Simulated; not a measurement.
TiOS, TiOSe, TiOTe: one prototype (Janus 2H monolayer), with S, Se, Te on the same site. Each was relaxed with r2SCAN in a plane-wave code, and the gaps are read on those cells (d direct, i indirect). All cells are spin-unpolarised, without nuclear motion, and some may be hypothetical.

```tsv
compound	a (Å)	gap, PBE (eV)	gap, r2SCAN (eV)
TiOSe	3.154	0.11 i (Γ → K)	0.30 i (Γ → K)
TiOTe	3.260	none (overlap 0.55)	none (overlap 0.42)
```

(1) Fill in the row for TiOS.

## Answers

(1)
```json
{"compound": "TiOS", "a (Å)": "3.085", "gap, PBE (eV)": "0.66 i (Γ → K)", "gap, r2SCAN (eV)": "0.87 i (Γ → K)"}
```
Ti has 3 O at 2.00 Å and 3 S at 2.45 Å; O has 3 Ti at 2.00 Å and 1 S at 2.58 Å; S has 3 Ti at 2.45 Å and 1 O at 2.58 Å.

Spin-orbit coupling is left out, which matters wherever the heavy atoms make up the band edges.

Where bands overlap the cell is a metal at that level, and these k meshes limit energies, forces and stress.

For some runs the program warns that the potential is rough where the density is thin, which bears on empty states near the vacuum.

Timing: 12 timed runs behind this (inputs of 3 atoms) needed 1.9 to 20 s of wall time each (median 8.4 s), on 4 threads of various AMD EPYC and Intel Xeon processors. The hosts were shared, and the program was a development build.
